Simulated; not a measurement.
**From formation energies to a reaction energy: Al3In2N5**

Method: DFT PBE, scalar-relativistic, plane waves, PAW. Settings: cutoff 420 eV, Γ-centred meshes spaced at most about 0.3 Å⁻¹ (2π included), Gaussian smearing. No spin polarisation.

The zero of energy is the elements' standard structures at the same level (N₂ as a molecule); no fitted shifts are applied.

These are static total energies at zero pressure.

A trial structure of Al3In2N5 (reached from: Al and In ordered on zinc blende sites; relaxed: space group I-4m2 (No. 119), a = 3.283 Å, c = 23.369 Å) has a formation energy of -0.696 eV/atom. At its composition the lowest mixture among the elements and 5 reference phases computed alike (others may be missing) consists of these:

```
       phase   source  ΔE_f (eV/atom)
  In (solid)  element          -0.002
    N2 (gas)  element           0.000
AlN (P6_3mc)      COD          -1.368
```

The lowest database cell of In (-0.002) lies slightly below the reference, hence the non-zero entry.

**Question.** Write the balanced decomposition and find its energy per atom, per formula unit and per mole of formula units.

**Answer.** Balancing Al, In and N gives Al3In2N5 → 2 In + N2 + 3 AlN. The left side holds 10 atoms, and the products take 2/10 (In), 2/10 (N2) and 6/10 (AlN) of them. The mixture therefore lies at 2/10 × (-0.002) + 2/10 × (0.000) + 6/10 × (-1.368) = -0.821 eV/atom. The reaction energy is -0.821 − (-0.696) = -0.125 eV/atom. Times 10 atoms that is -1.250 eV per Al3In2N5, and times 96.485 it is -121 kJ per mole of Al3In2N5. Decomposition is downhill, so the trial structure is unstable against this mixture. Entropy of the gas would favour the products further at finite temperature.
